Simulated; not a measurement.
**Structures of TeI3: which is lowest?**

Plane-wave DFT with scalar-relativistic PAW potentials, cutoff 420 eV, Γ-centred meshes chosen by cell and gap, Gaussian smearing with energies taken to zero width. Every cell was relaxed (cell and atoms) in a run of its own, within the symmetry of its start. Functional: PBE.

Relaxed structures (starts from databases or built by putting these elements on another compound's sites):
A. Fm-3m, 4 atoms in the computed cell, a = 8.120 Å; sites (symmetry × multiplicity) Te m-3m × 4, I -43m × 8 + m-3m × 4; start: built
B. Pm-3m, 4 atoms in the computed cell, a = 5.090 Å; sites (symmetry × multiplicity) Te m-3m × 1, I 4/mm.m × 3; start: built

Question: Rank them by energy. Could pressure change the order?

Answer:
```csv
structure,group,E − E(lowest) (meV/atom),V (Å³/atom),gap on mesh (eV)
A,Fm-3m,0.0,33.46,0.00
B,Pm-3m,42,32.96,0.00
```

A is lowest, 42 meV/atom under B. The two lowest differ in volume by under 3 %, too little for a first-order estimate of what pressure does to that pair (other pairs aren't weighed here); with rigid cells even 3 % in favour of the higher one would need about 7 GPa. Other structures may lie lower than all of these, and vibrations aren't counted.

Spin-orbit coupling is left out, which matters for the bands of heavy elements. Spin polarisation was left out, and a magnetic state may lie lower.

Of two timed runs behind this (PBE cell relaxation; inputs of 4 atoms), the shorter took 28 s of wall time and the longer 34 s, on one thread of Intel Xeon 6975P-C (Granite Rapids). Launch command: `dft run input.yaml --threads 1 --pin off --max-ram 2560MiB --backend cpu --events-out ev --progress --plain --runs-dir out`. The hosts were shared, and the program was a development build.
